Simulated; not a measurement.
## Ge started on a P site in zincblende BP, 64 atoms, charge +1

Method: DFT, PBEsol, PAW, plane waves.

Command:

```sh
dft run in.yaml --threads 8 --pin off --max-ram 118750MiB --runs-dir r --events-out ev --progress --plain --backend cuda --devices 0, --max-vram 170GiB
```

The input less its lattice and atoms (starting moments on atoms near the defect: 2 μB in all):

```yaml
crystal:
  symmetry: { detect: false }
kpoints:
  mp_grid: { grid: [1, 1, 1], shift: [0.25, 0.25, 0.25] }
hamiltonian:
  xc: pbesol
total_charge: 1
magnetization:
  spin_polarized: true
scf:
  occupations: { method: fermi_dirac, width: 0.01 }
relax:
  f_tol: 0.03
  max_steps: 80
  escape_saddle: false
  adjacent_minimum: "off"
output:
  forces: true
  eigenvalues: true
  populations: true
  charged_corrections: { epsilon: 11 }
```

Start:

```
B P Ge
1.0
     9.04038    0.00000    0.00000
     0.00000    9.04038    0.00000
     0.00000    0.00000    9.04038
B P Ge
32 31 1
Direct
  0.99979 0.99894 0.00175
  0.99835 0.99862 0.49939
  0.00013 0.49954 0.00137
  0.00169 0.50145 0.49709
  0.50424 0.99864 0.99445
  0.50429 0.99942 0.50127
  0.49939 0.49759 0.99648
  0.49979 0.50233 0.49952
  0.25363 0.24900 0.00278
  0.24944 0.25088 0.49894
  0.24935 0.74891 0.99933
  0.25008 0.74954 0.49939
  0.75437 0.24939 0.99699
  0.74589 0.25071 0.49783
  0.75075 0.75494 0.99756
  0.74279 0.75134 0.49969
  0.25155 0.00153 0.25016
  0.25205 0.00007 0.75016
  0.25016 0.50020 0.24748
  0.24855 0.49990 0.75004
  0.75285 0.00126 0.25256
  0.75153 0.99948 0.75000
  0.75205 0.50477 0.24989
  0.74891 0.50144 0.74998
  0.99939 0.24756 0.25078
  0.00208 0.24851 0.74795
  0.99942 0.75520 0.25198
  0.00357 0.74879 0.74890
  0.49855 0.24730 0.24858
  0.49674 0.24888 0.74758
  0.50178 0.75141 0.25003
  0.50225 0.75184 0.74972
  0.11977 0.12615 0.12111
  0.12389 0.12155 0.62681
  0.12374 0.62245 0.12697
  0.12502 0.62556 0.62605
  0.62450 0.12638 0.12074
  0.62635 0.12642 0.62708
  0.62325 0.62356 0.12373
  0.37527 0.37582 0.12355
  0.37304 0.37383 0.62655
  0.37382 0.87374 0.12568
  0.37206 0.87883 0.62662
  0.87338 0.37494 0.12677
  0.87399 0.37422 0.62523
  0.87478 0.87433 0.12839
  0.87847 0.87621 0.62284
  0.37320 0.12526 0.37722
  0.37549 0.12294 0.87297
  0.37267 0.62556 0.37721
  0.37341 0.62575 0.87458
  0.87697 0.12218 0.37539
  0.87293 0.12819 0.87189
  0.87370 0.62295 0.37426
  0.87209 0.62631 0.87613
  0.12633 0.37964 0.37416
  0.12563 0.37252 0.87664
  0.12505 0.87471 0.37522
  0.12402 0.87638 0.87354
  0.62420 0.37689 0.37466
  0.62656 0.37226 0.87183
  0.62275 0.87328 0.37785
  0.62589 0.87667 0.87478
  0.62479 0.62345 0.62619
```

Steps:

```json
{"step": "start", "energy less the first (eV)": "0.000", "largest force component (eV/Å)": "2.864"}
{"step": "1", "energy less the first (eV)": "-0.869", "largest force component (eV/Å)": "1.467"}
{"step": "2", "energy less the first (eV)": "-1.106", "largest force component (eV/Å)": "0.621"}
{"step": "3", "energy less the first (eV)": "-1.146", "largest force component (eV/Å)": "0.069"}
{"step": "4", "energy less the first (eV)": "-1.148", "largest force component (eV/Å)": "0.018"}
```

A structure on the way, about -1.11 eV from the start:

```xyz
64
Lattice="9.0404 0.0000 0.0000 0.0000 9.0404 0.0000 0.0000 0.0000 9.0404" Properties=species:S:1:pos:R:3 pbc="T T T"
B     0.0070    0.0061    9.0398
B     0.0065    0.0090    4.5151
B     0.0115    4.5286    9.0398
B     0.0138    4.5186    4.5092
B     4.5306    0.0140    9.0354
B     4.5187    0.0055    4.5184
B     4.5272    4.5300    9.0249
B     4.4817    4.4777    4.4600
B     2.2666    2.2700    9.0309
B     2.2539    2.2547    4.5096
B     2.2626    6.7910    9.0382
B     2.2638    6.7808    4.5147
B     6.7876    2.2628    9.0295
B     6.7773    2.2618    4.5139
B     6.7805    6.7854    9.0307
B     6.8551    6.8466    4.4653
B     2.2681    9.0392    2.2564
B     2.2513    0.0216    6.7730
B     2.2525    4.5234    2.2429
B     2.2735    4.5279    6.7675
B     6.7935    0.0083    2.2522
B     6.7788    0.0153    6.7798
B     6.7796    4.5197    2.2519
B     6.8584    4.4902    6.8015
B     9.0374    2.2577    2.2479
B     0.0146    2.2508    6.7723
B     0.0127    6.7888    2.2447
B     0.0116    6.7866    6.7728
B     4.5228    2.2571    2.2393
B     4.5209    2.2748    6.7647
B     4.5227    6.7761    2.2611
B     4.4890    6.8599    6.8136
P     1.1287    1.1237    1.1357
P     1.1257    1.1303    5.6489
P     1.1255    5.6396    1.1340
P     1.1283    5.6506    5.6493
P     5.6391    1.1274    1.1307
P     5.6426    1.1304    5.6524
P     5.6523    5.6540    1.1298
P     3.3861    3.3912    1.1281
P     3.3738    3.3782    5.6330
P     3.3958    7.9068    1.1344
P     3.3639    7.9243    5.6688
P     7.9047    3.3902    1.1286
P     7.9170    3.3718    5.6583
P     7.9038    7.9039    1.1372
P     7.9099    7.9189    5.6580
P     3.3896    1.1286    3.3899
P     3.3890    1.1329    7.9064
P     3.3721    5.6373    3.3814
P     3.3773    5.6546    7.9203
P     7.9000    1.1231    3.3981
P     7.9084    1.1294    7.9154
P     7.8974    5.6337    3.3945
P     7.9141    5.6486    7.9156
P     1.1270    3.3850    3.3845
P     1.1277    3.3922    7.9078
P     1.1206    7.9045    3.3976
P     1.1300    7.9109    7.9132
P     5.6368    3.3766    3.3817
P     5.6475    3.3912    7.9061
P     5.6312    7.8970    3.4085
P     5.6439    7.9248    7.9238
Ge    5.5605    5.5939    5.7042
```

End:

```xyz
64
Lattice="9.0404 0.0000 0.0000 0.0000 9.0404 0.0000 0.0000 0.0000 9.0404" Properties=species:S:1:pos:R:3 pbc="T T T"
B     0.0004    0.0027    9.0372
B     0.0113    0.0126    4.5149
B     0.0097    4.5252    9.0402
B     0.0092    4.5185    4.5193
B     4.5236    0.0107    9.0400
B     4.5171    0.0083    4.5209
B     4.5255    4.5287    9.0277
B     4.4719    4.4726    4.4566
B     2.2651    2.2661    9.0337
B     2.2529    2.2536    4.5171
B     2.2595    6.7893    9.0349
B     2.2652    6.7789    4.5180
B     6.7884    2.2622    9.0341
B     6.7765    2.2660    4.5177
B     6.7743    6.7771    9.0299
B     6.8691    6.8649    4.4484
B     2.2644    0.0021    2.2548
B     2.2485    0.0162    6.7738
B     2.2559    4.5250    2.2466
B     2.2669    4.5225    6.7694
B     6.7894    0.0136    2.2459
B     6.7763    0.0048    6.7769
B     6.7710    4.5196    2.2546
B     6.8643    4.4842    6.8086
B     0.0004    2.2651    2.2547
B     0.0160    2.2495    6.7737
B     0.0141    6.7902    2.2441
B     0.0044    6.7795    6.7772
B     4.5237    2.2575    2.2472
B     4.5200    2.2677    6.7684
B     4.5173    6.7725    2.2546
B     4.4834    6.8604    6.8093
P     1.1244    1.1278    1.1327
P     1.1300    1.1327    5.6509
P     1.1278    5.6365    1.1320
P     1.1272    5.6516    5.6524
P     5.6316    1.1300    1.1318
P     5.6489    1.1298    5.6523
P     5.6487    5.6517    1.1296
P     3.3878    3.3908    1.1296
P     3.3792    3.3822    5.6377
P     3.3899    7.9083    1.1323
P     3.3648    7.9256    5.6652
P     7.9048    3.3935    1.1322
P     7.9229    3.3690    5.6630
P     7.8985    7.9016    1.1308
P     7.9129    7.9162    5.6571
P     3.3857    1.1323    3.3911
P     3.3867    1.1307    7.9102
P     3.3763    5.6383    3.3844
P     3.3804    5.6500    7.9117
P     7.9034    1.1290    3.3967
P     7.9078    1.1279    7.9111
P     7.9040    5.6340    3.3952
P     7.9158    5.6446    7.9207
P     1.1305    3.3879    3.3906
P     1.1278    3.3895    7.9101
P     1.1262    7.9067    3.3960
P     1.1245    7.9123    7.9125
P     5.6360    3.3795    3.3841
P     5.6426    3.3873    7.9084
P     5.6285    7.9031    3.3984
P     5.6402    7.9192    7.9208
Ge    5.6098    5.6178    5.6712
```

The calculation finished and met its thresholds.

Time: 3.7 s of wall time on one NVIDIA GB200 with 8 processor threads, on a host shared with other runs; peak host memory 1.7 GiB.

Question: How much energy did the relaxation gain, and which atom moved most?

Answer: 1.15 eV in 4 steps, from a start with small random displacements; atom 16 (B) moved 0.18 Å, the median atom 0.03 Å (drift of the whole cell removed).

The moment started at 2 μB and ended at 0.0 μB; no other spin state is shown. The program warned that the state may not be the lowest. The one k point has no symmetry partners, which can distort the end along one axis.
